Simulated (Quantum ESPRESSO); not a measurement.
# SrO (Fm-3m): zone-centre phonons

Aim: the zone-centre modes of SrO (Fm-3m).

Calculated with Quantum ESPRESSO 7.5; DFT LDA, scalar-relativistic, plane waves, JTH PAW pseudopotentials.

The database entry behind the starting cell differs from later determinations by our own check (about 0.5 % short), so it need not match the best structure at ambient conditions.

## 1. Set-up

Symmetry: Fm-3m, No. 225, cubic system. The conventional cell has a = 5.133 Å, b = 5.133 Å, c = 5.133 Å, α = 90.00°, β = 90.00°, γ = 90.00°. Nearest to Sr lie 6 O at 2.57 Å. Nearest to O lie 6 Sr at 2.57 Å. Farther neighbours and most contacts between anions are not listed.

## 2. A probe with smearing

Before anything dear is run, a loose run with smearing shows whether this is a metal and how far the cell is from rest.

probe.in

```
 &control
    calculation='scf',
    prefix='x',
    outdir='./tmp',
    pseudo_dir='./pseudo',
    tprnfor=.true.,
    tstress=.true.,
    verbosity='high',
 /
 &system
    ibrav=0,
    nat=2,
    ntyp=2,
    ecutwfc=60.0,
    ecutrho=480.0,
    occupations='smearing',
    smearing='gaussian',
    degauss=0.01,
 /
 &electrons
    conv_thr=1.0d-07,
    mixing_beta=0.7,
    electron_maxstep=100,
 /
ATOMIC_SPECIES
 Sr     87.6200  Sr.upf
 O      15.9990  O.upf
CELL_PARAMETERS angstrom
    -2.566300000    0.000000000    2.566300000
     0.000000000    2.566300000    2.566300000
    -2.566300000    2.566300000    0.000000000
ATOMIC_POSITIONS crystal
 Sr     0.500000000   0.500000000   0.500000000
 O      0.000000000   0.000000000   0.000000000
K_POINTS automatic
 6 6 6 0 0 0
```

Started as:

```
> OMP_NUM_THREADS=1 mpirun -n 4 pw.x -nk 4 -in probe.in > probe.out
```

Output:

```text
[banners, grids, parts of the stress and lines that vanish by symmetry left out]
Program PWSCF v.7.5
     file Sr.upf: wavefunction(s)  5S 0P 4D 0D renormalized
     file O.upf: wavefunction(s)  0S 2P 0P renormalized
[...]
kinetic-energy cutoff     =      60.0000  Ry
     charge density cutoff     =     480.0000  Ry
     scf convergence threshold =      1.0E-07
[...]
Exchange-correlation= SLA PW NOGX NOGC
                           (   1   4   0   0   0   0   0)
[...]
48 Sym. Ops., with inversion, found
[...]
(     0          1          0      )
                  (     0          0          1      )
[...]
(  0.0000000  1.0000000  0.0000000 )
                  ( -0.0000000 -0.0000000  1.0000000 )
[...]
(     1          0         -1      )
                  (     0          0         -1      )
[...]
( -0.0000000 -1.0000000 -0.0000000 )
[...]
(     0          1         -1      )
                  (     0          1          0      )
[...]
( -1.0000000  0.0000000  0.0000000 )
                  (  0.0000000  1.0000000 -0.0000000 )
[...]
number of k points=    16  Gaussian smearing, width (Ry)=  0.0100
[...]
End of self-consistent calculation
[...]
the Fermi energy is     8.5709 ev
!    total energy              =    -293.80295137 Ry
[...]
convergence has been achieved in   8 iterations
[...]
atom    1 type  1   force =    -0.00000000    0.00000000   -0.00000000
     atom    2 type  2   force =    -0.00000000   -0.00000000   -0.00000000
[...]
Total force =     0.000000     Total SCF correction =     0.000000
[...]
total   stress  (Ry/bohr**3)                   (kbar)     P=      -42.52
[...]
XML data file, charge density, pseudopotentials, collected wavefunctions

   JOB DONE.
```

Elapsed: 3.1 s, on 4 MPI ranks of Arm Neoverse V2, shared host.

This step gave:

* volume per atom: 16.90 Å³
* pressure: -4.252 GPa
* gap on the k-mesh: 3.154 eV

A gap of 3.2 eV opens on this mesh, so the crystal is taken as an insulator; the start stands at -4.3 GPa.

## 3. Relaxation

The relaxation runs at a cutoff a fifth above that of the response, since stress converges more slowly with the basis than frequencies do. Forces and stress are brought to rest with tight thresholds.

relax.in

```
 &control
    calculation='vc-relax',
    prefix='x',
    outdir='./tmp',
    pseudo_dir='./pseudo',
    tprnfor=.true.,
    tstress=.true.,
    forc_conv_thr=2.0d-05,
    etot_conv_thr=1.0d-07,
    nstep=40,
 /
 &system
    ibrav=0,
    nat=2,
    ntyp=2,
    ecutwfc=72,
    ecutrho=576.0,
    occupations='fixed',
    nbnd=10,
 /
 &electrons
    conv_thr=1.0d-11,
    mixing_beta=0.7,
    electron_maxstep=100,
 /
 &ions
 /
 &cell
    press_conv_thr=0.2,
 /
ATOMIC_SPECIES
 Sr     87.6200  Sr.upf
 O      15.9990  O.upf
CELL_PARAMETERS angstrom
    -2.566300000    0.000000000    2.566300000
     0.000000000    2.566300000    2.566300000
    -2.566300000    2.566300000    0.000000000
ATOMIC_POSITIONS crystal
 Sr     0.500000000   0.500000000   0.500000000
 O      0.000000000   0.000000000   0.000000000
K_POINTS automatic
 8 8 8 0 0 0
```

Started as:

```
> OMP_NUM_THREADS=1 mpirun -n 4 pw.x -nk 4 -in relax.in > relax.out
```

Output:

```text
[banners, grids, parts of the stress and lines that vanish by symmetry left out]
[banner, memory and clock lines left out]
Program PWSCF v.7.5

[...]
kinetic-energy cutoff     =      72.0000  Ry
     charge density cutoff     =     576.0000  Ry
     scf convergence threshold =      1.0E-11
[...]
energy convergence thresh.=      1.0E-07
     force convergence thresh. =      2.0E-05
     press convergence thresh. =      2.0E-01
     Exchange-correlation= SLA PW NOGX NOGC
                           (   1   4   0   0   0   0   0)
[...]
48 Sym. Ops., with inversion, found
[...]
number of k points=    29
[...]
End of self-consistent calculation
[...]
highest occupied, lowest unoccupied level (ev):     7.5647   10.7190
!    total energy              =    -293.80363679 Ry
[...]
convergence has been achieved in  15 iterations
[...]
atom    1 type  1   force =     0.00000000   -0.00000000    0.00000000
     atom    2 type  2   force =     0.00000000    0.00000000    0.00000000
     Total force =     0.000000     Total SCF correction =     0.000000
[...]
total   stress  (Ry/bohr**3)                   (kbar)     P=      -40.22
[...]
number of bfgs steps    =   0
[...]
CELL_PARAMETERS (angstrom)
[...]
ATOMIC_POSITIONS (crystal)
Sr               0.5000000000        0.5000000000        0.5000000000
O               -0.0000000000        0.0000000000       -0.0000000000
[...]
New effective cutoffs (rho, wfc):  583.29   72.99
[...]
End of self-consistent calculation
[...]
highest occupied, lowest unoccupied level (ev):     7.7944   10.9339
!    total energy              =    -293.80461740 Ry
[...]
convergence has been achieved in  10 iterations
[...]
atom    1 type  1   force =     0.00000000    0.00000000    0.00000000
     atom    2 type  2   force =    -0.00000000   -0.00000000   -0.00000000
     Total force =     0.000000     Total SCF correction =     0.000000
[...]
total   stress  (Ry/bohr**3)                   (kbar)     P=      -21.51
[...]
number of bfgs steps    =   1
[...]
CELL_PARAMETERS (angstrom)
[...]
ATOMIC_POSITIONS (crystal)
Sr               0.5000000000        0.5000000000        0.5000000000
O                0.0000000000       -0.0000000000        0.0000000000
[...]
New effective cutoffs (rho, wfc):  592.35   74.13
[...]
End of self-consistent calculation
[...]
highest occupied, lowest unoccupied level (ev):     8.0590   11.1794
!    total energy              =    -293.80496909 Ry
[...]
convergence has been achieved in  12 iterations
[...]
atom    1 type  1   force =    -0.00000000   -0.00000000   -0.00000000
     atom    2 type  2   force =     0.00000000    0.00000000    0.00000000
     Total force =     0.000000     Total SCF correction =     0.000000
[...]
total   stress  (Ry/bohr**3)                   (kbar)     P=        1.76
[...]
number of bfgs steps    =   2
[...]
CELL_PARAMETERS (angstrom)
[...]
ATOMIC_POSITIONS (crystal)
[...]
New effective cutoffs (rho, wfc):  591.67   74.04
[...]
End of self-consistent calculation
[...]
highest occupied, lowest unoccupied level (ev):     8.0390   11.1609
!    total energy              =    -293.80497126 Ry
[...]
convergence has been achieved in  10 iterations
[...]
atom    1 type  1   force =    -0.00000000   -0.00000000    0.00000000
     atom    2 type  2   force =     0.00000000    0.00000000    0.00000000
     Total force =     0.000000     Total SCF correction =     0.000000
[...]
total   stress  (Ry/bohr**3)                   (kbar)     P=       -0.07
[...]
number of bfgs steps    =   3
[...]
small trust_radius: resetting bfgs history
[...]
CELL_PARAMETERS (angstrom)
[...]
ATOMIC_POSITIONS (crystal)
[...]
New effective cutoffs (rho, wfc):  591.68   74.04
[...]
End of self-consistent calculation
[...]
highest occupied, lowest unoccupied level (ev):     8.0393   11.1612
!    total energy              =    -293.80497127 Ry
[...]
convergence has been achieved in   5 iterations
[...]
atom    1 type  1   force =     0.00000000    0.00000000    0.00000000
     atom    2 type  2   force =     0.00000000    0.00000000    0.00000000
     Total force =     0.000000     Total SCF correction =     0.000000
[...]
total   stress  (Ry/bohr**3)                   (kbar)     P=       -0.03
[...]
bfgs converged in   5 scf cycles and   4 bfgs steps
[...]
End of BFGS Geometry Optimization
     Final enthalpy           =    -293.8049712665 Ry
     File ./tmp/x.bfgs deleted, as requested
[...]
CELL_PARAMETERS (angstrom)
[...]
ATOMIC_POSITIONS (crystal)
Sr               0.5000000000        0.5000000000        0.5000000000
O               -0.0000000000        0.0000000000        0.0000000000
[...]
Final scf calculation at the relaxed structure.
[...]
kinetic-energy cutoff     =      72.0000  Ry
     charge density cutoff     =     576.0000  Ry
     scf convergence threshold =      1.0E-13
[...]
press convergence thresh. =      2.0E-01
     Exchange-correlation= SLA PW NOGX NOGC
                           (   1   4   0   0   0   0   0)
[...]
48 Sym. Ops., with inversion, found
[...]
number of k points=    29
[...]
End of self-consistent calculation
[...]
highest occupied, lowest unoccupied level (ev):     8.0394   11.1612
!    total energy              =    -293.80493961 Ry
[...]
convergence has been achieved in  20 iterations
[...]
atom    1 type  1   force =    -0.00000000   -0.00000000    0.00000000
     atom    2 type  2   force =     0.00000000    0.00000000   -0.00000000
     Total force =     0.000000     Total SCF correction =     0.000000
[...]
total   stress  (Ry/bohr**3)                   (kbar)     P=       -0.26
[...]
XML data file, charge density, pseudopotentials, collected wavefunctions
```

Run time: 35 s. Hardware: 4 MPI ranks.

Relaxation path:

| step | energy less that of the first step (eV) | largest force (eV/Å) | pressure (GPa) | volume (Å³) |
| --- | --- | --- | --- | --- |
| 1 | 0.0000 | 0.0000 | -4.02 | 33.80 |
| 2 | -0.0133 | 0.0000 | -2.15 | 33.11 |
| 3 | -0.0181 | 0.0000 | 0.18 | 32.36 |
| 4 | -0.0182 | 0.0000 | -0.01 | 32.41 |
| 5 | -0.0182 | 0.0000 | 0.00 | 32.41 |
| 6 | -0.0177 | 0.0000 | -0.03 | 32.41 |

| conventional cell, symmetrised | before | after | change |
| --- | --- | --- | --- |
| a (Å) | 5.133 | 5.061 | -1.4 % |
| b (Å) | 5.133 | 5.061 | -1.4 % |
| c (Å) | 5.133 | 5.061 | -1.4 % |
| volume (Å³/atom) | 16.90 | 16.21 | -4.1 % |

Final coordinates:

```
Sr O
1.0
    -2.53061    0.00000    2.53061
     0.00000    2.53061    2.53061
    -2.53061    2.53061    0.00000
Sr O
1 1
Direct
  0.50000 0.50000 0.50000
  0.00000 0.00000 0.00000
```

The last row of the table of steps is pw.x's closing run on a basis chosen anew for the final cell, so its energy can jump.

This step gave:

```
volume per atom   : 16.21 Å³
pressure          : -0.02600 GPa
gap on the k-mesh : 3.122 eV
```

The volume changes by -4.1 % from the cell with which this run began.

## 4. Self-consistent run for the response

Perturbation theory inherits every error of the wavefunctions, so the threshold is set near the limit of the arithmetic. With a gap, occupations are fixed, which also allows the response to an electric field.

scf.in

```
 &control
    calculation='scf',
    prefix='x',
    outdir='./tmp',
    pseudo_dir='./pseudo',
    tprnfor=.true.,
    tstress=.true.,
 /
 &system
    ibrav=0,
    nat=2,
    ntyp=2,
    ecutwfc=60.0,
    ecutrho=480.0,
    occupations='fixed',
    nbnd=10,
 /
 &electrons
    conv_thr=1.0d-12,
    mixing_beta=0.7,
    electron_maxstep=100,
 /
ATOMIC_SPECIES
 Sr     87.6200  Sr.upf
 O      15.9990  O.upf
CELL_PARAMETERS angstrom
    -2.530605861    0.000000000    2.530605861
     0.000000000    2.530605861    2.530605861
    -2.530605861    2.530605861    0.000000000
ATOMIC_POSITIONS crystal
 Sr     0.500000000   0.500000000   0.500000000
 O      0.000000000   0.000000000   0.000000000
K_POINTS automatic
 8 8 8 0 0 0
```

Started as:

```
> OMP_NUM_THREADS=1 mpirun -n 4 pw.x -nk 4 -in scf.in > scf.out
```

Output:

```text
[banners, grids, parts of the stress and lines that vanish by symmetry left out]
[banner, memory and clock lines left out]
Program PWSCF v.7.5

[...]
kinetic-energy cutoff     =      60.0000  Ry
     charge density cutoff     =     480.0000  Ry
     scf convergence threshold =      1.0E-12
[...]
Exchange-correlation= SLA PW NOGX NOGC
                           (   1   4   0   0   0   0   0)
[...]
48 Sym. Ops., with inversion, found
[...]
number of k points=    29
[...]
End of self-consistent calculation
[...]
highest occupied, lowest unoccupied level (ev):     8.0394   11.1613
!    total energy              =    -293.80425349 Ry
[...]
convergence has been achieved in  15 iterations
[...]
atom    1 type  1   force =     0.00000000   -0.00000000   -0.00000000
     atom    2 type  2   force =    -0.00000000   -0.00000000   -0.00000000
     Total force =     0.000000     Total SCF correction =     0.000000
[...]
total   stress  (Ry/bohr**3)                   (kbar)     P=       -2.35
[...]
XML data file, charge density, pseudopotentials, collected wavefunctions
```

It took 5.7 s on 4 MPI ranks.

Read from the output:

* pressure: -0.2350 GPa

The cell stands at -0.24 GPa, close enough for stiff modes, while soft ones can move.

(Continued in part 2 of 4.)

[Host names and launcher messages were left out of these logs when they were recorded.]

[Logs are printed without paths, hosts, clocks, repeated set-up lines and the standing remarks that a program may print on its own settings, such as how far it seeks lower states.]

[Hosts, paths, dates, database ids (printed as entryN), source tags and the programs' standing remarks are cut or masked in the printed files.]
